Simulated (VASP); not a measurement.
NiCl2:

```
CELL_PARAMETERS angstrom
0.00000 2.99595 2.99595
2.99595 0.00000 2.99595
2.99595 2.99595 0.00000
ATOMIC_POSITIONS crystal
Ni 0.00000 0.00000 0.00000
Cl 0.25000 0.25000 0.25000
Cl 0.75000 0.75000 0.75000
```

The cell comes from a database or a generator and needn't be the stable form of this composition.

Base run:

| Property | Result |
| --- | --- |
| Program | VASP 6.6.1 |
| Functional | PBE |
| Potentials or basis | VASP PAW PBE potentials, release 64 (Ni, Cl) |
| Cutoff | 520 eV |
| k mesh | 6 × 6 × 6 |
| Occupations | gaussian, width 0.05 eV |
| Spin | no spin polarisation |
| Hubbard terms | Ni d U = 2 eV |

Its results: band gap on the k mesh none (metal or under the smearing width); pressure 2.0 GPa.

Task: The run is repeated on the same cell with these changes: spin from no spin polarisation to collinear spin, random start; further incar settings from ALGO = Normal; EDIFF = 1e-06 to ALGO = Fast; EDIFF = 1e-06; NBANDS = 23. What comes out?

Result: Band gap on the k mesh none (metal or under the smearing width); pressure 3.9 GPa; net moment 2.00 μB per cell; site moments Ni +1.41; Cl +0.26 μB.

Caveats: U without spin polarisation on a metal has little footing (some runs); a cell with one magnetic atom can't hold antiferromagnetic order, which such compounds often take (some runs).

Cost: of two timed runs behind this (PBE+U single point; inputs of 3 atoms), the shorter took 9.4 s of wall time and the longer 23 s, on one MPI rank of Intel Xeon 6975P-C (Granite Rapids). Launch command: `mpirun -np 1 vasp_std > vasp.out`. The hosts were shared with other jobs, which can slow a run.
